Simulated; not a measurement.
## LaN (honeycomb monolayer) from LDA to hybrids

All numbers come from a PAW code. Note: simulated data, non-magnetic, for a generated structure that need not be the stable one.

Structure: a free-standing honeycomb monolayer of LaN, at its r2SCAN minimum. In-plane lattice: a = 4.039 Å, b = 4.039 Å, γ = 120.0°; thickness between the outer nuclei 0.01 Å. La is surrounded by 3 N at 2.33 Å; N is surrounded by 3 La at 2.33 Å.

Band edges at fixed r2SCAN geometry:
```csv
level,k mesh,gap (eV),kind,edges,least direct gap (eV)
LDA,12×12×1,none (overlap 0.20),–,–,–
PBE,12×12×1,none (overlap 0.19),–,–,–
PBE+SOC,12×12×1,none (overlap 0.28),–,–,–
r2SCAN,12×12×1,none (overlap 0.02),–,–,–
HSE06,6×6×1,0.47,indirect,K → Γ,1.97
HSE06+SOC,6×6×1,0.31,indirect,K → Γ,1.94
```
All runs use a smearing of 0.02 eV.
Wave cutoffs: 420 eV, 500 eV (r2SCAN).

HSE06 gives an indirect gap of 0.47 eV, from K to Γ; the least direct gap is 1.97 eV at Γ. With PBE+SOC the bands overlap by 0.28 eV (counted from 1, band 16 peaks at K and band 17 bottoms out at Γ): no gap. Spin-orbit coupling changes the HSE06 gap by -0.16 eV, to 0.31 eV.

Spin-orbit coupling moves the least or the direct gap by up to 0.16 eV, so it has to be included where a tenth of an eV counts. The levels disagree on the kind of gap: indirect with HSE06, HSE06+SOC; no gap with LDA, PBE, PBE+SOC, r2SCAN.

Only the levels marked +SOC include spin-orbit coupling.

Overlapping bands make a metal at that level, for which these meshes are coarse; small forces, stresses and energy differences are uncertain. A small overlap in a semilocal functional can be an artefact that a hybrid or GW lifts.

The meshes of the hybrids are coarse, so their gaps aren't converged to the digits shown.

Cost: 8 timed runs behind this (inputs of 2 atoms) took 4.4 to 34 s of wall time each (median 6.1 s), on 2 threads of AMD EPYC 7R13 (Zen 3), plus one NVIDIA H100 GPU for 5 of the runs. Among them: LDA single point, 4.4 s on 2 threads; r2SCAN relaxation, 6 s on one NVIDIA H100 GPU, with 2 threads; PBE band structure, 6.1 s on 2 threads; HSE06 single point, 20 s on one NVIDIA H100 GPU, with 2 threads. This isn't a like-for-like benchmark. The hosts were shared with other jobs. The program was a development build.
